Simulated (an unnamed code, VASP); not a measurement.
**Al in VASP and in the unnamed code**

File INCAR:

```
SYSTEM = Al
  ALGO = Normal
  EDIFF = 1E-6
  EDIFFG = -0.005
  ENCUT = 600
  GGA = CA
  IBRION = 2
  ISIF = 3
  ISMEAR = -1
  LASPH = .TRUE.
  LCHARG = .FALSE.
  LREAL = .FALSE.
  LWAVE = .FALSE.
  NELM = 80
  NSW = 60
  PREC = Accurate
  SIGMA = 0.08
```

The input KPOINTS:

```
k-points
0
G
  12 12 12
  0 0 0
```

File POSCAR:

```
Al
1.0
    0.0000000000      2.7030030601      2.7030030601
    2.7030030601      0.0000000000      2.7030030601
    2.7030030601      2.7030030601      0.0000000000
Al
2
Direct
   -0.1250000000     -0.1250000000     -0.1250000000
    0.1250000000      0.1250000000      0.1250000000
```

Input for the unnamed code:

```yaml
crystal:
  lattice:
    - [0.0, 2.7030030601, 2.7030030601]
    - [2.7030030601, 0.0, 2.7030030601]
    - [2.7030030601, 2.7030030601, 0.0]
  atoms:
    - { symbol: Al, position: [-0.125, -0.125, -0.125] }
    - { symbol: Al, position: [0.125, 0.125, 0.125] }
kpoints:
  mp_grid: { grid: [12, 12, 12] }
scf:
  occupations: { method: fermi_dirac, width: 0.08 }
hamiltonian:
  xc: lda
  pseudopotentials: { kind: paw }
output:
  forces: true
  stress: true
relax:
  f_tol: 0.005
  max_steps: 40
  cell: {}
```

Alike in both runs: task relaxation of cell and atoms; functional LDA; k mesh 12 × 12 × 12; occupations fermi-dirac, width 0.08 eV; no spin polarisation.

|  | VASP | unnamed code |
| --- | --- | --- |
| version | VASP 6.6.1 | unnamed code |
| potentials or method | VASP PAW LDA potentials, release 64 (Al) | PAW with the unnamed code's default frozen-core files, scalar-relativistic |
| plane-wave cutoff (eV) | 600 | 420 |
| valence electrons in the cell | 6 | 6 |

```csv
,VASP,unnamed code,unnamed code less VASP
relaxed volume (Å³/atom),26.40,26.36,-0.036
relaxed cell length with the largest relative difference (Å),4.211,4.209,-0.0019
energy change over the relaxation (meV/atom),-347,-344,+3.1
```

Caveats: the volume moved by over 15 % (VASP).

How long it took:

|  | VASP | unnamed code |
| --- | --- | --- |
| wall time | not given | 9.7 s |
| run on | 1 core | 1 thread |
| processor | Intel Xeon Platinum 8488C (Sapphire Rapids) | Arm Neoverse V1 |
| launch command | `mpirun -np 1 vasp_std > vasp.out` | `dft run input.yaml --threads 1 --pin off --max-ram 2048MiB --backend cpu --events-out ev --progress --plain --runs-dir out` |

Each time is that of a single run on a shared host, so it is rough. The unnamed code's time covers its whole relaxation, of 8 steps. The unnamed code was a development build.
